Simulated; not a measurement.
**CaMg₄Cl₁₀: short dynamics, then relaxation**

A packing of 15 atoms, thrown in at random and pushed apart as soft spheres with like charges further apart (1 Ca, 10 Cl, 4 Mg) went through Langevin stages in a fixed cell of 26.67 Å³/atom, at one k point, without spin and with a Fermi–Dirac width of kT (0.05 eV at least). Theory: DFT PBE, scalar-relativistic, plane waves, PAW.

| thermostat (K) | duration (fs) | friction (1/fs) | cutoff (eV) | mean T (K) | mean P (GPa) | mean square displacement (Å²) |
| --- | --- | --- | --- | --- | --- | --- |
| 1600 | 72 | 0.030 | 320 | 2363 | 4.8 | 0.52 |
| 1600 | 750 | 0.030 | 420 | 1599 | 2.9 | 2.20 |
| 1150 | 750 | 0.030 | 420 | 1131 | 2.8 | 0.54 |
| 640 | 750 | 0.030 | 420 | 622 | 2.0 | 0.23 |
| 300 | 750 | 0.030 | 420 | 300 | 1.7 | 0.05 |

Means run over the second half of a stage; pressure includes the kinetic part; displacements count from the stage's start, the atoms' common shift taken off. In so short a run the atoms moved about a bond length or less in the hot stages, so this is an annealed packing, not a quenched equilibrium liquid.

Cell and atoms were then relaxed on coarser meshes and computed once more: Settings: cutoff 420 eV, Γ-centred mesh 3×3×3 on the computed 15-atom cell, Gaussian smearing of 0.02 eV; no spin polarisation.

Task: What structure is left?

Result: One draw of many: 29.37 Å³/atom with a gap on the mesh of 4.37 eV, 1.90 eV/atom below the elements' standard states (static lattices, no corrections for gases) (a random packing after short dynamics, relaxed).

Counting as bonded all pairs within 1.2 times the summed covalent radii, but none from a metal cation to another cation:

```tsv
atom → neighbour	mean count	mean length (Å)	spread (Å)
Ca → Cl	5.00	2.71	0.10
Cl → Ca	0.50	2.71	0.10
Cl → Mg	2.00	2.49	0.12
Mg → Cl	5.00	2.49	0.12
```

Angles between all pairs of such bonds at an atom (mean ± spread): 106 ± 25° at Ca, 116 ± 18° at Cl, 107 ± 25° at Mg.

```
CELL_PARAMETERS angstrom
8.10288 -0.14948 0.07814
-0.15440 7.69373 0.08478
0.05985 0.07866 7.07053
ATOMIC_POSITIONS crystal
Ca 0.41915 0.67195 0.69587
Cl 0.73288 0.26875 0.10589
Cl 0.98801 0.61214 0.01622
Cl 0.79078 0.86847 0.39536
Cl 0.62938 0.46623 0.49363
Cl 0.13246 0.07277 0.13612
Cl 0.94567 0.18948 0.63674
Cl 0.32216 0.37003 0.84797
Cl 0.54034 0.75905 0.02628
Cl 0.13593 0.67790 0.51727
Cl 0.41119 0.02376 0.54463
Mg 0.67394 0.15333 0.42496
Mg 0.09696 0.97334 0.45033
Mg 0.73439 0.59503 0.18895
Mg 0.04301 0.31552 0.95007
```

An odd mesh misses points on the zone edge, so a gap read on it can be too wide.

Cost: 6 runs of about 9.9 core-minutes in all (earlier runs that led there not counted), on AMD EPYC 9R45 (Zen 5) (shared hosts).